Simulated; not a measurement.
Structures of Co₂As₃: which is lowest?

Plane-wave DFT with scalar-relativistic PAW potentials, cutoff 420 eV, Γ-centred meshes chosen by cell and gap, Gaussian smearing with energies taken to zero width. Every cell was relaxed (cell and atoms) in a run of its own, within the symmetry of its start. Functional: PBE.

Relaxed structures (starts from databases or built by putting these elements on another compound's sites):
A. Pn-3m, 10 atoms in the computed cell, a = 5.542 Å; sites (symmetry × multiplicity) Co .-3m × 4, As -42.m × 6; start: built
B. P-3m1, 5 atoms in the computed cell, a = 3.876 Å, c = 5.897 Å; sites (symmetry × multiplicity) Co 3m. × 2, As -3m. × 1 + 3m. × 2; start: built

Question: Rank them by energy. Could pressure change the order?

Answer:
```tsv
structure	group	E − E(lowest) (meV/atom)	V (Å³/atom)	gap on mesh (eV)
A	Pn-3m	0.0	17.02	0.00
B	P-3m1	34	15.35	0.00
```

A is lowest, 34 meV/atom under B. B is denser by 1.67 Å³/atom, so pressure favours it: ΔE/ΔV, with ΔE in eV and 1 eV/Å³ = 160.2 GPa, gives about 3.3 GPa for equal enthalpy if both cells were rigid, a rough figure since the two compress differently. Other structures may lie lower than all of these, and vibrations aren't counted.

Spin polarisation was left out, and a magnetic state may lie lower.

Run times: of two timed runs behind this (PBE cell relaxation; inputs of 5 to 10 atoms), the shorter took 5.2 min of wall time and the longer 6 min, on one thread (processor not recorded). Launch command: `dft run input.yaml --threads 1 --pin off --max-ram 2560MiB --backend cpu --events-out ev --progress --plain --runs-dir out`. The program was a development build.
